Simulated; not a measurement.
**LuVO4 — V-51 NMR of the central transition**

Cell: a COD entry (listed for 1173 K), ions relaxed with PBE at fixed cell.

Space group I4_1/amd:1 (No. 141); a = 7.0454, c = 6.2951 Å.

```csv
site,Wyckoff,site symmetry,x,y,z
Lu,4a,-4m2,0.0000,0.5000,0.2500
V,4b,-4m2,0.0000,0.0000,0.5000
O,16h,.m.,0.0000,0.1873,0.3254
```

One atom of each set is listed; the run and its k-mesh use a cell of 12 atoms with edges of 5.89, 5.89, 5.89 Å.

All values are calculated (DFT, r2SCAN, plane waves and PAW, scalar-relativistic, 500 eV cutoff, Γ-centred 5×5×5 k-points, Fermi–Dirac smearing 0.02 eV), not measured.

V-51 has I = 7/2 and Q = -52.00 mb (Pyykkö 2018); at 14.1 T its Larmor frequency is ν₀ = 158.1 MHz. Only the quadrupole interaction is simulated: positions count from each site's isotropic chemical shift, and J coupling is left out, as are shift anisotropy and dipolar coupling, which fast spinning averages.

Task: Give C_Q, η, the quadrupolar product P_Q = |C_Q|(1 + η²/3)^½, the second-order isotropic shift and the breadth of the pattern (fast magic-angle spinning) for each V site.

Result: 

| site | first shell | C_Q (MHz) | η | P_Q (MHz) | δ_QIS (ppm) | breadth (kHz) |
| --- | --- | --- | --- | --- | --- | --- |
| V | 4 O at 1.72 Å | 4.50 | 0.00 | 4.50 | -2.06 | 0.699 |

δ_QIS = −(ν_Q²/30ν₀²)[I(I+1) − 3/4](1 + η²/3) × 10⁶ ppm with ν_Q = 3|C_Q|/[2I(2I−1)]; it falls as 1/B₀² in ppm, and the breadth as 1/B₀ in kHz.

An axis of threefold or higher order runs through V, so V_zz lies along it and η is zero.

At this cell the principal stresses reach 5 GPa in size with r2SCAN, which can matter for small gradients. The largest force is 0.3 eV/Å, so the atoms aren't at the calculated equilibrium and relaxing them would move these values.

Hardware: 1 thread of Arm Neoverse V1 (aarch64; 8 cores open to the job, memory cap 2.5 GiB, no GPU), a shared host with a load of 0.6 a core. Wall time 59 s, CPU time 59 s, peak memory 0.93 GiB.
